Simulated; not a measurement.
## A decomposition energy, worked out: Y5AlN6

These are results of DFT PBE, scalar-relativistic, plane waves, PAW, not measurements. Settings: cutoff 420 eV, Γ-centred meshes spaced at most about 0.3 Å⁻¹ (2π included), Gaussian smearing. No spin polarisation.

Energies over the elements count from the elements' standard structures at the same level (N₂ as a molecule), with no fitted energy shifts.

Temperature and zero-point effects are left out.

A trial structure of Y5AlN6 (reached from: Y and Al ordered on rock salt sites; relaxed: space group P4/mmm (No. 123), a = 3.432 Å, c = 14.254 Å) has a formation energy of -1.465 eV/atom. At its composition the lowest mixture among the elements and 11 reference phases computed alike (others may be missing) consists of these:

```csv
phase,source,ΔE_f (eV/atom)
AlN (P6_3mc),COD,-1.368
YN (Fm-3m),textbook type,-1.699
```

Q: Write the balanced decomposition and find its energy per atom, per formula unit and per mole of formula units.

A: Balancing Y, Al and N gives Y5AlN6 → AlN + 5 YN. The left side holds 12 atoms, and the products take 2/12 (AlN) and 10/12 (YN) of them. The mixture therefore lies at 2/12 × (-1.368) + 10/12 × (-1.699) = -1.644 eV/atom. The reaction energy is -1.644 − (-1.465) = -0.179 eV/atom. Times 12 atoms that is -2.148 eV per Y5AlN6, and times 96.485 it is -207 kJ per mole of Y5AlN6. Decomposition is downhill, so the trial structure is unstable against this mixture.
